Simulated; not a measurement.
Theory: DFT PBE, scalar-relativistic, plane waves, PAW. Settings: cutoff 420 eV, Γ-centred meshes spaced at most about 0.3 Å⁻¹, and about 0.25 Å⁻¹ or finer for metals (2π included), Gaussian smearing. No spin polarisation.

These are static total energies at zero pressure.

Question: Which of these relaxed structures of La4TaRh is the lowest in energy?
A. Space group F-43m (No. 216), cubic, a = 8.750 Å. La has 6 La at 3.08–3.11 Å, 3 Rh at 3.63 Å and 3 Ta at 3.63 Å; Ta is surrounded by 12 La at 3.63 Å and 4 Rh at 3.79 Å; around Rh lie 12 La at 3.63 Å and 4 Ta at 3.79 Å.
B. Space group I4/mmm (No. 139), tetragonal, a = 10.029 Å, c = 4.651 Å. Around La lie 1 Ta at 2.85 Å, 2 Rh at 3.68 Å, 6 La at 3.84–4.03 Å and 1 La at 4.33 Å; Ta has 2 Rh at 2.33 Å and 4 La at 2.85 Å; Rh has 2 Ta at 2.33 Å and 8 La at 3.68 Å.
C. Space group P-43m (No. 215), cubic, a = 6.121 Å. La is surrounded by 1 Ta at 2.65 Å, 1 Rh at 2.65 Å and 12 La at 4.32–4.33 Å; Ta has 4 La at 2.65 Å; Rh has 4 La at 2.65 Å.
D. Space group Cmmm (No. 65), orthorhombic, a = 7.316 Å, b = 8.532 Å, c = 5.869 Å. Around La on a site of symmetry m2m lie 1 Ta at 2.77 Å, 1 La at 3.00 Å, 2 Rh at 3.30 Å, 4 La at 3.52 Å, 2 La at 3.87 Å and 2 Ta at 3.95 Å; La on a site of symmetry 2/m has 2 Rh at 2.81 Å, 6 La at 3.52–3.66 Å, 4 Ta at 4.06 Å and 2 La at 4.27 Å; around Ta lie 2 La at 2.77 Å and 12 La at 3.95–4.06 Å; Rh is surrounded by 4 La at 2.81 Å and 4 La at 3.30 Å.

Answer: D. The next of these, C, lies 216 meV/atom higher. Counting all near atoms (those within 1.25 times the shortest distance at each site; a plus sign parts nearer from farther groups; a slash parts the counts of unlike sites): D has La 2/4, Ta 2, Rh 4+4; C has La 2, Ta 4, Rh 4; B has La 1, Ta 2+4, Rh 2; A has La 6+6, Ta 16, Rh 16. All come from invented guesses. The lowest form computed isn't among them: it has space group P6/mmm (No. 191), 25.4 Å³/atom and lies 37 meV/atom below the best shown. Even the lowest of the cells shown lies +0.33 eV/atom against the elements.

These runs have no spin–orbit coupling, which can matter for Ta. Cells relaxed within their symmetry can be saddle points. Some candidate types were left out of the draw beforehand, so a known form may be missing.
